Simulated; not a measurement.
Structure search for Al3Si2I

All numbers below come from an electronic-structure code, DFT PBE, scalar-relativistic, plane waves, PAW. Settings: cutoff 420 eV, Γ-centred meshes spaced at most about 0.3 Å⁻¹, and about 0.25 Å⁻¹ or finer for metals (2π included), Gaussian smearing. No spin polarisation.

Energies over the elements count from the elements' standard structures at the same level, with no fitted energy shifts.

These are static total energies at zero pressure. Only the structures computed here compete, so a lower one can exist. The k mesh leaves some 4 meV/atom of noise in the energy of each metallic cell. These runs have no spin–orbit coupling, which can matter for I. The reference form of I is held partly by dispersion forces, which this level lacks.

Invented guesses were relaxed alike, and ends that match in structure were merged. ΔE counts from the first row. Coordination counts I or Si atoms around Al (for each partner element, those within 1.25 times its shortest distance or 1.15 times the sum of covalent radii, where it is the nearest in units of that sum or under 1.3; a plus sign parts groups by distance over the sum of covalent radii; the shortest distance is added where it exceeds 1.18 times the sum of covalent radii; a slash parts the counts of unlike sites).

| # | reached from | type and space group | atoms | Å³/atom | coordination | ΔE (meV/atom) | gap on mesh (eV) |
| --- | --- | --- | --- | --- | --- | --- | --- |
| 1 | random cell | Amm2 (No. 38) | 6 | 23.7 | Al 4/6 from 2.8 Å | 0 | 0.00 |
| 2 | Ag3AuS2 type (P1) | P1 (No. 1) | 6 | 23.4 | Al 4/4+2 | 9 | 0.00 |
| 3 | CsLi2Br3 type (Immm), changed on relaxing | I4/mmm (No. 139) | 6 | 23.4 | Al 4/6 | 19 | 0.00 |
| 4 | Dy2Ga3Co type (Cm), changed on relaxing | Imm2 (No. 44) | 6 | 22.1 | Al 4 | 100 | 0.00 |
| 5 | Ba2H3I type (P-3m1) | P-3m1 (No. 164) | 6 | 21.4 | Al 3+3/6 | 137 | 0.00 |

The lowest: Space group Amm2 (No. 38), orthorhombic, a = 8.642 Å, b = 4.337 Å, c = 7.576 Å. Around Al on a site of symmetry mm2 lie 6 Si at 2.78–2.79 Å and 6 Al at 3.00–3.03 Å; Al on a site of symmetry m has 3 Si at 2.55–2.57 Å, 1 I at 2.76 Å, 3 Al at 3.00–3.03 Å and 1 Al at 3.30 Å; around Si lie 1 Si at 2.40 Å, 3 Al at 2.55–2.57 Å and 3 Al at 2.78–2.79 Å; I is surrounded by 2 Al at 2.76 Å. Its energy over the elements is +0.02 eV/atom. The formation energy is too near zero to say whether this cell lies below the elements. An observed structure of this formula, if there is one, may be missing.

```cif
data_structure
_symmetry_space_group_name_H-M 'Amm2'
_symmetry_Int_Tables_number 38
_cell_length_a 8.6420
_cell_length_b 4.3366
_cell_length_c 7.5764
_cell_angle_alpha 90.000
_cell_angle_beta 90.000
_cell_angle_gamma 90.000
_cell_volume 283.94
loop_
_atom_site_label
_atom_site_type_symbol
_atom_site_symmetry_multiplicity
_atom_site_Wyckoff_symbol
_atom_site_fract_x
_atom_site_fract_y
_atom_site_fract_z
_atom_site_occupancy
Al1 Al 2 a 0.00000 0.00000 0.20995 1
Al2 Al 4 c 0.80927 0.50000 0.37456 1
Si1 Si 4 c 0.13896 0.50000 0.04037 1
I1 I 2 b 0.50000 0.50000 0.28615 1
```

The second: Space group P1 (No. 1), triclinic, a = 4.302 Å, b = 4.336 Å, c = 8.111 Å, α = 74.8°, β = 75.0°, γ = 90.0°. Al on its first site is surrounded by 4 Si at 2.51–2.60 Å, 1 Al at 2.86 Å, 2 Al at 3.05–3.08 Å and 1 Al at 3.25 Å; around Al on its second site lie 4 Si at 2.51–2.59 Å, 1 Al at 2.86 Å, 2 Al at 3.05–3.08 Å and 1 Al at 3.25 Å; Si on its first site is surrounded by 5 Al at 2.45–2.59 Å; around I lie 2 Al at 2.81 Å; 2 more sites not described. Counting I or Si atoms around Al, the first has Al 4/6 from 2.8 Å and the second has Al 4/4+2. The first holds Si–Si pairs (shortest 2.40 Å); in the second the shortest Si–Si distance is 3.85 Å. Cells relaxed within their symmetry can be saddle points.

```
Al Si I
1.0
     4.30234    0.00000    0.00000
     0.00048    4.33643    0.00000
     2.10399    2.12496    7.53972
Al Si I
3 2 1
Direct
  0.48272 0.20054 0.81162
  0.01740 0.67006 0.81321
  0.74929 0.83791 0.31373
  0.88444 0.07307 0.99180
  0.61645 0.79799 0.63229
  0.24970 0.42043 0.31234
```

Some types were kept out of the candidates beforehand, so the set may lack a known form.
